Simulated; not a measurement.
**Bi started on a Mg site in rocksalt MgO, 128 atoms, charge +1**

All numbers come from an electronic-structure code (PAW, plane waves, no spin–orbit coupling) at the single k point (¼, ¼, ¼) without its symmetry partners. The atoms were relaxed with PBEsol in a fixed cell; other functionals are single points on those atoms unless said otherwise. The valence top and gap of the host come from its small cell on a dense mesh, with the band extrema sought between the mesh points, lined up by the mean potential, PBEsol gap 4.62 eV, HSE06 gap 6.46 eV. The charge correction uses an assumed dielectric constant of 9.8.

Relaxed structure:

```xyz
128
Lattice="0.0000 8.4288 8.4288 8.4288 0.0000 8.4288 8.4288 8.4288 0.0000" Properties=species:S:1:pos:R:3 pbc="T T T"
O     2.1059    4.2131    4.2162
O     2.0956    8.4275    8.4307
O     6.3173    4.2131    4.2162
O     6.3097    4.1981    8.4306
O     6.3097    8.4275    4.2013
O     6.1613    8.4275    8.4308
O     6.3097    8.4275   12.6600
O     6.3097   12.6568    8.4307
O    10.5423    4.1982    8.4306
O    10.5423    8.4274    4.2013
O    10.6907    8.4274    8.4305
O    10.5423    8.4275   12.6600
O    10.5423   12.6568    8.4307
O    10.5347   12.6418   12.6450
O    14.7564    8.4275    8.4306
O    14.7460   12.6419   12.6450
O     4.2116    2.1074    4.2162
O     4.2116    6.3187    4.2163
O     4.1967    6.3112    8.4306
O     4.1967   10.5437    8.4306
O     8.4260    2.0971    8.4306
O     8.4260    6.3112    4.2014
O     8.4261    6.1627    8.4308
O     8.4261    6.3112   12.6600
O     8.4260   10.5437    4.2013
O     8.4258   10.6922    8.4305
O     8.4261   10.5438   12.6600
O     8.4260   14.7578    8.4307
O    12.6553    6.3112    8.4307
O    12.6554   10.5438    8.4307
O    12.6403   10.5362   12.6450
O    12.6404   14.7475   12.6451
O     4.2116    4.2131    2.1106
O     4.2116    4.2131    6.3219
O     4.1967    8.4275    6.3143
O     4.1967    8.4274   10.5469
O     8.4260    4.1981    6.3144
O     8.4260    4.1981   10.5470
O     8.4260    8.4275    2.1002
O     8.4261    8.4276    6.1659
O     8.4258    8.4274   10.6954
O     8.4260    8.4275   14.7611
O     8.4260   12.6568    6.3144
O     8.4261   12.6568   10.5470
O    12.6553    8.4275    6.3144
O    12.6554    8.4275   10.5470
O    12.6403   12.6418   10.5393
O    12.6404   12.6419   14.7507
O     2.1028    2.1042    2.1074
O     2.1028    6.3219    6.3251
O     6.3205    2.1043    6.3251
O     6.3205    6.3219    2.1074
O     6.3272    6.3286    6.3318
O     6.3270    6.3284   10.5297
O     6.3269   10.5265    6.3316
O     6.3270   10.5265   10.5297
O    10.5250    6.3285    6.3317
O    10.5250    6.3285   10.5297
O    10.5250   10.5265    6.3316
O    10.5248   10.5263   10.5295
O    10.5315   10.5330   14.7538
O    10.5315   14.7507   10.5362
O    14.7492   10.5330   10.5362
O    14.7492   14.7507   14.7539
Mg    8.4260    8.4275    0.0018
Mg    8.4260   12.6418    4.2162
Mg   12.6404    8.4275    4.2162
Mg    4.2116    4.2130    0.0018
Mg    4.2116    4.2130    4.2162
Mg   12.6404   12.6419    8.4306
Mg    4.2116    8.4275    4.2163
Mg    4.1495    8.4275    8.4306
Mg    8.4260    4.2131    4.2163
Mg    8.4259    4.1509    8.4306
Mg    8.4260    8.4274    4.1541
Mg    8.4261    8.4275   12.7072
Mg    8.4261   12.7040    8.4307
Mg   12.7026    8.4275    8.4307
Mg   12.6405   12.6419   12.6451
Mg    2.1034    2.1048    0.0018
Mg    2.1083    2.1097    4.2050
Mg    2.1083    6.3163    4.2275
Mg   10.5321   14.7502    8.4307
Mg    6.3149    2.1097    4.2274
Mg   14.7488   10.5336    8.4306
Mg    6.3199    6.3213    0.0018
Mg    6.3149    6.3163    4.2050
Mg    6.2570    6.2585    8.4307
Mg   14.7437   14.7452   12.6563
Mg   14.7438   10.5386   12.6338
Mg    6.2571   10.5965    8.4306
Mg   10.5372   14.7452   12.6338
Mg   10.5950    6.2584    8.4306
Mg   10.5951   10.5965    8.4306
Mg   10.5372   10.5386   12.6563
Mg   10.5322    8.4275    2.1080
Mg    2.1083    4.2018    2.1129
Mg    2.1083    4.2243    6.3195
Mg    2.1033    8.4275    6.3246
Mg   14.7487    8.4275    6.3245
Mg    6.3149    4.2243    2.1129
Mg    6.3149    4.2018    6.3195
Mg   14.7437   12.6306   10.5418
Mg    6.3199    8.4275    2.1079
Mg    6.2571    8.4275    6.2616
Mg    6.2570    8.4274   10.5996
Mg   14.7437   12.6531   14.7483
Mg   10.5372   12.6306   14.7483
Mg   10.5950    8.4275    6.2617
Mg   10.5951    8.4274   10.5997
Mg   10.5372   12.6531   10.5418
Mg    8.4260   10.5336    2.1080
Mg    8.4260   14.7502    6.3245
Mg    4.2004    2.1097    2.1129
Mg    4.2229    2.1098    6.3195
Mg    4.2228    6.3163    2.1129
Mg    4.2004    6.3163    6.3195
Mg   12.6292   14.7452   10.5418
Mg   12.6292   10.5387   14.7483
Mg    8.4260    2.1048    6.3246
Mg    8.4260    6.3214    2.1080
Mg    8.4261    6.2585    6.2617
Mg    8.4260    6.2584   10.5997
Mg    8.4260   10.5964    6.2616
Mg    8.4260   10.5965   10.5997
Mg   12.6516   14.7452   14.7484
Mg   12.6517   10.5386   10.5418
Bi    8.4260    8.4275    8.4307
```

Chemical potentials μ are those of reference phases of the elements at zero temperature by the same functional (the usual solids, diamond for C, grey Sn, and the molecules H2, N2, O2, F2, Cl2, Br2 and S8).

| functional | E(defect) − E(host) − Σ nμ + q·E_VBM (eV) | monopole (eV) | alignment (eV) | formation energy at E_F = VBM (eV) | moment (μB) | wall time, shared host |
| --- | --- | --- | --- | --- | --- | --- |
| PBEsol | 3.78 | 0.20 | 0.19 | 4.17 | 0 (no spin) | 8.5 s on NVIDIA GB300 (relaxation) |
| HSE06 | 3.44 | 0.20 | 0.20 | 3.84 | 0 (no spin) | 58 s on NVIDIA GB300 |

HSE06 one-electron levels near the gap (the ten most localised at most), from the host's valence top, not corrected for the charge's images:

| level (eV) | spin | filling | atoms sharing it | element of the atom with most weight |
| --- | --- | --- | --- | --- |
| -0.23 | both | 2.00 | 61.3 | spread |
| -0.19 | both | 2.00 | 64.7 | spread |
| -0.19 | both | 2.00 | 64.7 | spread |
| 0.01 | both | 2.00 | 66.9 | spread |
| 0.01 | both | 2.00 | 66.9 | spread |
| 1.56 | both | 2.00 | 8.4 | Bi |

All elements are taken at their own reference at once; growth conditions shift these energies, within the limits that competing phases set.

One k point and a cell of this size can leave errors of several tenths of an eV in such numbers.
